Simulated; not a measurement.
# Two self-consistent states of CoO, rocksalt type

Aim: solve CoO, rocksalt type (a borrowed structure type, volume estimated) from each of its saved states, at one geometry and mesh, and see which is lowest and how they differ.

Method: DFT, PBE, with U_eff = 5.19 eV on Co d, plane waves, PAW.

## Step 1: The cell

The structure is cubic, space group Fm-3m (No. 225). The conventional cell has a = 4.416 Å, b = 4.416 Å, c = 4.416 Å, α = 90.00°, β = 90.00°, γ = 90.00°. Around Co (site symmetry m-3m) lie 6 O at 2.21 Å. O (site symmetry m-3m) has 6 Co at 2.21 Å as nearest neighbours.

Coordinates:

```xyz
4
Lattice="4.4157 2.2078 2.2078 2.2078 4.4157 2.2078 2.2078 2.2078 4.4157" Properties=species:S:1:pos:R:3 pbc="T T T"
Co    0.0000    0.0000    0.0000
Co    4.4157    4.4157    4.4157
O     2.2078    2.2078    2.2078
O     6.6235    6.6235    6.6235
```

The states: A, Co1 up, Co2 down (collinear spin); B, Co1 up, Co2 up (collinear spin). Each run reads its own saved solution as saved_state.

## Step 2: Run from state A

Input file input.yaml:

```yaml
crystal:
  lattice:
    - [4.41569653, 2.20784827, 2.20784827]
    - [2.20784827, 4.41569653, 2.20784827]
    - [2.20784827, 2.20784827, 4.41569653]
  atoms:
    - { symbol: Co, position: [0.0, 0.0, 0.0], spin: 3.0 }
    - { symbol: Co, position: [0.5, 0.5, 0.5], spin: -3.0 }
    - { symbol: O, position: [0.25, 0.25, 0.25] }
    - { symbol: O, position: [0.75, 0.75, 0.75] }
kpoints:
  mp_grid: { grid: [7, 7, 7], shift: [0, 0, 0] }
  band_path:
    path:
      - [0.0, 0.0, 0.0]
      - [0.5, 1.0, 0.5]
      - [0.875, 1.25, 0.875]
      - [1.125, 1.125, 0.75]
      - [0.0, 0.0, 0.0]
      - [1.0, 1.0, 1.0]
      - [1.0, 1.25, 0.75]
      - [0.5, 1.0, 0.5]
    npoints: 8
magnetization:
  spin_polarized: true
scf:
  occupations: { method: fermi_dirac }
  lower_state_search: "off"
  max_iter: 200
hamiltonian:
  pseudopotentials: { kind: paw }
  xc: pbe
  hubbard:
    sites: [{ species: Co, l: d, u_eff: 5.19 }]
    projectors: all-electron-ortho-atomic
basis:
  ecutwfc: 420
  fft_grid_basis: typed
output:
  forces: true
  stress: true
  eigenvalues: true
  bader: true
  populations: true
  elf: true
  write_potential: true
  volumetric_format: npy
  dos:
    e_range: [-12, 8]
    de: 0.05
    projected: { site_lists: { Co: [Co], O: [O] } }
checkpoint:
  read: saved_state
```

Log, shortened:

```text
Warning: checkpoint.read: basis.xc_grid differs: saved 1, current 2 (points along each axis for each point of the dense box; where the key is left out runs that use forces, runs that use the stress, dielectric runs by a finite field, finite-displacement phonons, runs of [...]
Warning: RAYON_NUM_THREADS=1 ignored (pool sized by the plan → 1); use --threads N
Co: projections on atomic orbitals take those of the free atom [Ne] 3s2 3p6 3d7 4s2, of charge +0.00 (hamiltonian.pseudopotentials.projection_atoms); the dataset's partial waves leave at most 1.4e-6 of an orbital's norm unspanned inside its sphere
O: projections on atomic orbitals take those of the free atom [He] 2s2 2p4, of charge +0.00 (hamiltonian.pseudopotentials.projection_atoms); the dataset's partial waves leave at most 1.9e-8 of an orbital's norm unspanned inside its sphere
[...]
Pseudopotentials: kind: paw
Pseudopotential: Co, paw, valence charge 17, recommended cutoff 420 eV (normal), Co.paw
Pseudopotential: O, paw, valence charge 6, recommended cutoff 420 eV (normal), O.paw
Functional definition: PBE
[...]
Crystal: 4 atoms, lattice volume = 43.049 Å³
Basis set: ecut = 420 eV, 821 PW (Γ), exchange–correlation on 80×80×80 points (8 copies of the dense FFT grid, shifted against one another)
Bands: 32, of which v1, the nominal top of the filled ones, is band 23 counted from 1 (22 counted from 0)
Symmetry: 12 space group operations
Space group: R-3m (ITA 166), of the structure as read, at distance tolerance 3.5e-5 Å
[...]
SCF converged after 9 iterations
Magnetization: -0.0000 μB (23.0000 up, 23.0000 down)
Absolute magnetization: 5.6497 μB (∫|ρ↑−ρ↓|, with the PAW one-centre terms)
Spin contamination: 2.9568 ħ² per cell (⟨S²⟩ above its minimum at these occupations)
Per-site moments (μB) at R_I (Å): [(2.6344286817577056, 0.9107374082812499), (-2.6344286771190935, 0.9107374082812499), (-5.9031388894555156e-9, 0.9107374082812499), (-5.903138976904128e-9, 0.9107374082812499)]
Free energy (F): -11382.375141 eV
[...]
E sigma→0 (E₀):  -11382.375140 eV
Entropy (-TS):   -0.000003 eV (-0.001 meV/atom)
Fermi energy:    11.770002 eV
[...]
--- Forces (eV/Å), atoms counted from 1 ---
  atom   1  Co     0.00000000     0.00000000     0.00000000
  atom   2  Co     0.00000000    -0.00000000     0.00000000
  atom   3  O     -0.00000001    -0.00000001    -0.00000001
  atom   4  O      0.00000001     0.00000001     0.00000001
[...]
--- Stress (GPa, compression-positive) ---
       -8.536477      -0.601238      -0.601238
       -0.601238      -8.536477      -0.601238
       -0.601238      -0.601238      -8.536477
  P = ⅓ Tr σ = -8.5365 GPa (-85.365 kbar)
--- Band table (eV; the first three rows and the last of 88) ---
[...]
Occupation matrices written to <dir>
--- Löwdin populations: 4 sites ---
  site symbol       q [e]    m [muB]
     0     Co     15.7726     2.7323
     1     Co     15.7726    -2.7323
     2      O      7.0940    -0.0000
     3      O      7.0940    -0.0000
  spilling = 0.005797 (of n_electrons = 46.000000)
--- Bader charges: 4 sites ---
  site symbol  charge [e]  shift [e]    m [muB]
     0     Co      1.3152     0.0041     2.7321
     1     Co      1.3152     0.0041    -2.7321
     2      O     -1.3152     0.0041     0.0000
     3      O     -1.3152     0.0041     0.0000
  estimated error of the sums over rays = 4.5e-4 e
```

Wall time 29 s (1 thread of an Arm CPU, shared host); peak memory 0.46 GiB.

## Step 3: State A: levels and charges

States per cell by energy window, from dos.tsv and pdos.tsv (tetrahedra; eV from the Fermi level):

```
from    to  total    up  down  Co d   O p
-8.0  -7.0   1.48  0.74  0.74  0.97  0.39
-7.0  -6.0   5.83  2.92  2.92  4.48  1.15
-6.0  -5.0   3.15  1.57  1.57  2.15  0.85
-5.0  -4.0   3.49  1.75  1.75  2.11  1.14
-4.0  -3.0   4.00  2.00  2.00  1.98  1.82
-3.0  -2.0   5.08  2.54  2.54  1.95  2.90
-2.0  -1.0   2.97  1.48  1.48  0.74  2.16
-1.0   0.0   0.00  0.00  0.00  0.00  0.00
 0.0   1.0   0.00  0.00  0.00  0.00  0.00
 1.0   2.0   0.04  0.02  0.02  0.00  0.00
 2.0   3.0   2.87  1.44  1.44  2.48  0.13
 3.0   4.0   3.37  1.68  1.68  2.80  0.37
 4.0   5.0   0.44  0.22  0.22  0.06  0.11
```

On the mesh the valence top lies at -1.24 eV and the conduction bottom at 0.84 eV on this scale.

By element, from the tables in the log (a charge is positive for electrons lost): Löwdin charges also hold the electrons that the projection spills.

```
element  atoms  Bader charge (e)  Bader volume (Å³)  Löwdin charge (e)  Bader moment, size (μB)
     Co      2             +1.32                9.8              +1.23                     2.73
      O      2             -1.32               11.7              -1.09                     0.00
```

The Löwdin projection spills 0.6 % of the electrons and depends on the orbitals chosen; where it disagrees with Bader's partition, neither is an observable.

Occupation eigenvalues of the Hubbard shells:

```
atom  shell  spin               eigenvalues
 Co1      d    up  1.00 1.00 1.00 1.00 1.00
 Co1      d  down  0.03 0.11 0.11 1.00 1.00
 Co2      d    up  0.03 0.11 0.11 1.00 1.00
 Co2      d  down  1.00 1.00 1.00 1.00 1.00
```

The main site moments: Co1 up, Co2 down.

## Step 4: Run from state B

Changes to input.yaml since step 2:

```diff
@@ -7,3 +7,3 @@
     - { symbol: Co, position: [0.0, 0.0, 0.0], spin: 3.0 }
-    - { symbol: Co, position: [0.5, 0.5, 0.5], spin: -3.0 }
+    - { symbol: Co, position: [0.5, 0.5, 0.5], spin: 3.0 }
     - { symbol: O, position: [0.25, 0.25, 0.25] }
@@ -12,13 +12,2 @@
   mp_grid: { grid: [7, 7, 7], shift: [0, 0, 0] }
-  band_path:
-    path:
-      - [0.0, 0.0, 0.0]
-      - [0.5, 1.0, 0.5]
-      - [0.875, 1.25, 0.875]
-      - [1.125, 1.125, 0.75]
-      - [0.0, 0.0, 0.0]
-      - [1.0, 1.0, 1.0]
-      - [1.0, 1.25, 0.75]
-      - [0.5, 1.0, 0.5]
-    npoints: 8
 magnetization:
```

Log, shortened:

```text
Warning: checkpoint.read: basis.xc_grid differs: saved 1, current 2 (points along each axis for each point of the dense box; where the key is left out runs that use forces, runs that use the stress, dielectric runs by a finite field, finite-displacement phonons, runs of [...]
Warning: RAYON_NUM_THREADS=1 ignored (pool sized by the plan → 1); use --threads N
Co: projections on atomic orbitals take those of the free atom [Ne] 3s2 3p6 3d7 4s2, of charge +0.00 (hamiltonian.pseudopotentials.projection_atoms); the dataset's partial waves leave at most 1.4e-6 of an orbital's norm unspanned inside its sphere
O: projections on atomic orbitals take those of the free atom [He] 2s2 2p4, of charge +0.00 (hamiltonian.pseudopotentials.projection_atoms); the dataset's partial waves leave at most 1.9e-8 of an orbital's norm unspanned inside its sphere
[...]
[... 2 set-up lines as earlier in the session ...]
[...]
Fermi energy:    11.915145 eV
[...]
--- Forces (eV/Å), atoms counted from 1 ---
  atom   1  Co     0.00000000     0.00000000     0.00000000
  atom   2  Co     0.00000000    -0.00000000     0.00000000
  atom   3  O      0.00000000     0.00000000     0.00000000
  atom   4  O     -0.00000000    -0.00000000    -0.00000000
[...]
--- Stress (GPa, compression-positive) ---
       -7.245362      -0.682821      -0.682821
       -0.682821      -7.245362      -0.682821
       -0.682821      -0.682821      -7.245362
  P = ⅓ Tr σ = -7.2454 GPa (-72.454 kbar)
--- Band table (eV; the first three rows and the last of 88) ---
[...]
Occupation matrices written to <dir>
--- Löwdin populations: 4 sites ---
  site symbol       q [e]    m [muB]
     0     Co     15.7568     2.7813
     1     Co     15.7568     2.7813
     2      O      7.1069     0.2104
     3      O      7.1069     0.2104
  spilling = 0.005926 (of n_electrons = 46.000000)
--- Bader charges: 4 sites ---
  site symbol  charge [e]  shift [e]    m [muB]
     0     Co      1.3257     0.0041     2.7912
     1     Co      1.3257     0.0041     2.7913
     2      O     -1.3257     0.0041     0.2088
     3      O     -1.3257     0.0041     0.2088
  estimated error of the sums over rays = 4.1e-4 e
```

Wall time 29 s (1 thread of an Arm CPU, shared host); peak memory 0.45 GiB.

## Step 5: What state B looks like

States per cell by energy window, from dos.tsv and pdos.tsv (tetrahedra; eV from the Fermi level):

```
from    to  total    up  down  Co d   O p
-9.0  -8.0   0.04  0.04  0.00  0.02  0.01
-8.0  -7.0   3.00  3.00  0.00  2.22  0.65
-7.0  -6.0   4.01  3.42  0.59  3.03  0.82
-6.0  -5.0   4.67  3.16  1.51  3.37  1.04
-5.0  -4.0   2.76  0.94  1.82  1.72  0.92
-4.0  -3.0   4.42  2.01  2.40  1.73  2.37
-3.0  -2.0   4.74  1.64  3.10  1.73  2.84
-2.0  -1.0   2.22  1.64  0.58  0.49  1.69
-1.0   0.0   0.15  0.15  0.00  0.03  0.12
 0.0   1.0   0.00  0.00  0.00  0.00  0.00
 1.0   2.0   0.08  0.03  0.06  0.03  0.01
 2.0   3.0   4.22  0.07  4.14  3.80  0.16
 3.0   4.0   2.03  0.14  1.89  1.53  0.31
```

On the mesh the valence top lies at -0.75 eV and the conduction bottom at 0.40 eV on this scale.

By element, from the tables in the log (a charge is positive for electrons lost): Löwdin charges also hold the electrons that the projection spills.

```
element  atoms  Bader charge (e)  Bader volume (Å³)  Löwdin charge (e)  Bader moment, size (μB)
     Co      2             +1.33                9.8              +1.24                     2.79
      O      2             -1.33               11.7              -1.11                     0.21
```

The Löwdin projection spills 0.6 % of the electrons and depends on the orbitals chosen; where it disagrees with Bader's partition, neither is an observable.

Occupation eigenvalues of the Hubbard shells:

```
atom  shell  spin               eigenvalues
 Co1      d    up  1.00 1.00 1.00 1.00 1.00
 Co1      d  down  0.03 0.10 0.10 0.99 0.99
 Co2      d    up  1.00 1.00 1.00 1.00 1.00
 Co2      d  down  0.03 0.10 0.10 0.99 0.99
```

The main site moments: Co1 up, Co2 up.

## Step 6: The states side by side

```
state  free energy (meV/atom)  largest site moment (μB)  size of the net moment (μB/cell)  gap (eV)  pressure (GPa)  largest force (eV/Å)  SCF cycles
    A                     0.0                      2.63                              0.00      2.06            -8.5                  0.00           9
    B                    23.8                      2.67                              6.00      1.15            -7.2                  0.00          11
```

**Reading.** State A lies lowest, 23.8 meV per atom under state B. Gaps that take in a band path and gaps read on the mesh alone aren't sampled alike. At the same volume their pressures differ by 1.3 GPa. Every run converged, so convergence alone does not show that a state is the lowest.

Caveats: gaps of Fe, Co and Ni magnets can come out low on these datasets.
